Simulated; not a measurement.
Static calculation, Fe3C

System: Fe$_{3}$C (parent space group No. 62, strained and rattled), 16 atoms in the cell.

Input (lattice in Å, positions in fractions of it; a bare `kind: paw` takes the build's default datasets)
```yaml
crystal:
  lattice:
    - [0.004721, -0.015807, 4.523384]
    - [5.087662, -0.069992, 0.005288]
    - [-0.093773, 6.784406, -0.023721]
  atoms:
    - { symbol: Fe, position: [0.739231, 0.38241, 0.167952], spin: 4.0 }
    - { symbol: Fe, position: [0.222254, 0.805537, 0.678209], spin: 4.0 }
    - { symbol: Fe, position: [0.547391, 0.887554, 0.177196], spin: 4.0 }
    - { symbol: Fe, position: [0.056997, 0.297719, 0.678599], spin: 4.0 }
    - { symbol: Fe, position: [0.21345, 0.518523, 0.998305], spin: 4.0 }
    - { symbol: Fe, position: [0.730053, 0.66585, 0.853626], spin: 4.0 }
    - { symbol: Fe, position: [0.069171, 0.024018, 0.353583], spin: 4.0 }
    - { symbol: Fe, position: [0.569167, 0.178096, 0.490866], spin: 4.0 }
    - { symbol: Fe, position: [0.549261, 0.163656, 0.862171], spin: 4.0 }
    - { symbol: Fe, position: [0.046174, 0.024834, 0.991176], spin: 4.0 }
    - { symbol: Fe, position: [0.759347, 0.669173, 0.493116], spin: 4.0 }
    - { symbol: Fe, position: [0.228437, 0.517523, 0.352281], spin: 4.0 }
    - { symbol: C, position: [0.323396, 0.215342, 0.183594] }
    - { symbol: C, position: [0.840778, 0.955075, 0.668772] }
    - { symbol: C, position: [0.961507, 0.733037, 0.168982] }
    - { symbol: C, position: [0.45315, 0.468895, 0.673745] }
kpoints:
  mp_grid: { grid: [3, 2, 2] }
hamiltonian:
  xc: pbe
  pseudopotentials:
    kind: paw
    paw:
      C: "pseudopotentials/pbe/paw/dft_paw_generated_hard_1/C.paw"
      Fe: "pseudopotentials/pbe/paw/dft_paw_generated_hard_1/Fe.paw"
scf:
  occupations: { method: fermi_dirac, width: 0.15 }
output:
  forces: true
  stress: true
magnetization:
  spin_polarized: true
basis:
  ecutwfc: 850
```

All numbers below come from PBE, plane waves, PAW datasets (generated hard set).

What the run gave

- Pressure: -6.11 GPa
- Largest force: 1.581 eV/Å on Fe11
- Smearing term TS: 67.2 meV/atom
- Net moment: 21.94 μB
- Valence electrons: 208
- Irreducible k-points: 8
- CPU time: roughly 4 core-minutes on a shared host

```csv
atom,Fx (eV/Å),Fy (eV/Å),Fz (eV/Å),moment (μB)
Fe1,0.251,0.317,-0.652,2.05
Fe2,-0.443,-0.038,1.278,1.75
Fe3,-0.582,-0.071,0.675,1.89
Fe4,0.291,-0.232,0.150,1.88
Fe5,-0.087,-0.402,0.619,1.71
Fe6,-0.166,0.069,-0.622,1.71
Fe7,-0.160,0.298,-0.426,1.57
Fe8,-0.338,0.376,0.039,1.81
Fe9,0.072,-0.649,0.269,2.01
Fe10,-0.041,0.011,0.244,1.71
Fe11,-0.585,-0.414,-1.409,1.68
Fe12,0.419,0.606,0.347,1.71
C13,0.547,-0.601,0.563,-0.12
C14,1.102,0.473,-0.708,-0.12
C15,-0.398,0.278,-0.473,-0.12
C16,0.117,-0.022,0.106,-0.13
```
Site moments are counted near each atom and needn't add up to the net moment.

Stress tensor in GPa, compression positive:
```
-5.73  3.60 -0.35
 3.60 -6.14  0.13
-0.35  0.13 -6.46
```

The stress includes the program's correction for the finite plane-wave basis.

The k-mesh is coarse, so these values belong to this mesh and can lie far from the converged ones. One magnetic order was tried; another may lie lower.
